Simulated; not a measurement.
# Property card for ZnCd$_{3}$O$_{4}$

Level of theory: DFT PBE, scalar-relativistic, plane waves, PAW.

Cutoff 420 eV; k points 10×10×4 on the computed 8-atom cell (Γ-centred); Gaussian smearing, width 0.10 eV; no spin polarisation.

The structure is relaxed at this level of theory with its symmetry kept, and needn't be the ground state of this composition.

```
Zn Cd O
1.0
     3.51712    0.00000    0.00000
     0.00000    3.51712    0.00000
     0.00000    0.00000   10.10210
Zn Cd O
1 3 4
Direct
  0.50000 0.50000 0.00000
  0.00000 0.00000 0.76680
  0.00000 0.00000 0.23320
  0.50000 0.50000 0.50000
  0.50000 0.00000 0.90048
  0.00000 0.50000 0.09952
  0.50000 0.00000 0.36656
  0.00000 0.50000 0.63344
```

| Property | Result |
| --- | --- |
| Space group | P-4m2 (No. 115) |
| Volume per atom | 15.62 Å³ |
| Formation energy from the elements' standard states (uncorrected) | -1.085 eV/atom |
| Kohn–Sham band gap | zero, with almost no states at the Fermi level |
| Density of states at the Fermi level | 0.0 states/eV per cell |
| Orbital (Löwdin) character within 0.5 eV of the Fermi level | O 2p 83 %, Cd 4d 8 % |
| Bader charge by site (e) | Zn (1 in the cell) 1.20, Cd (2 in the cell) 1.12, Cd (1 in the cell) 1.13, O (2 in the cell) -1.16, O (2 in the cell) -1.13 |

The cell was found from a structure generator's guess, not taken from experiment. Löwdin shares on free-atom orbitals overweight diffuse shells.

Wall time of the runs with 8 atoms in the input, where recorded: PBE cell relaxation, 2 min; PBE single point, 3.7 min. They ran on one thread of Intel Xeon at 2.7 GHz. Launch command: `dft run input.yaml --threads 1 --pin off --max-ram 2560MiB --backend cpu --events-out ev --progress --plain --runs-dir out`. Each time covers all that its run computed. The hosts were shared with other jobs. The program was a development build.
